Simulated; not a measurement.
Relaxed sheet of TiO₂ (a trial structure of the 1H type):

```yaml
crystal:
  lattice:
    - [2.87015, 0.00000, 0.00000]
    - [-1.43507, 2.48562, 0.00000]
    - [0.00000, 0.00000, 32.00000]
  periodic: [true, true, false]
  atoms:
    - { symbol: Ti, position: [0.00000, 0.00000, 0.50000] }
    - { symbol: O, position: [0.33333, 0.66667, 0.53523] }
    - { symbol: O, position: [0.33333, 0.66667, 0.46477] }
```

These are results of an electronic-structure code, DFT PBE+D3(BJ), scalar-relativistic, plane waves, PAW, not measurements. Cutoff 420 eV; k points 12×12×1 on the computed 3-atom cell (Γ-centred); Gaussian smearing, width 0.02 eV; no spin polarisation. No periodic images along c.

Atoms relax at each strain; stress is positive in compression. Unstrained: gap 1.24 eV, thickness 2.255 Å.

(1) How does it respond to biaxial strain of -4, -2, +2, +4, +7 %?

Results:

(1)
```csv
strain (%),ΔE (meV/cell),σxx (N/m),σyy (N/m),gap,thickness (Å)
-4,193.9,11.78,11.78,1.47 eV,2.292
-2,46.7,5.45,5.45,1.36 eV,2.272
+2,43.0,-4.63,-4.63,1.10 eV,2.241
+4,164.8,-8.52,-8.52,0.96 eV,2.230
+7,473.6,-13.14,-13.14,0.74 eV,2.218
```

Wall-clock times with 3 atoms in the input, where recorded: PBE+D3(BJ) cell relaxation, 9.1 s; PBE+D3(BJ) relaxation (5 runs), 13 to 17 s each. They ran on 2 threads of Arm Neoverse V2. This isn't a like-for-like benchmark. The hosts were shared, and the program was a development build.
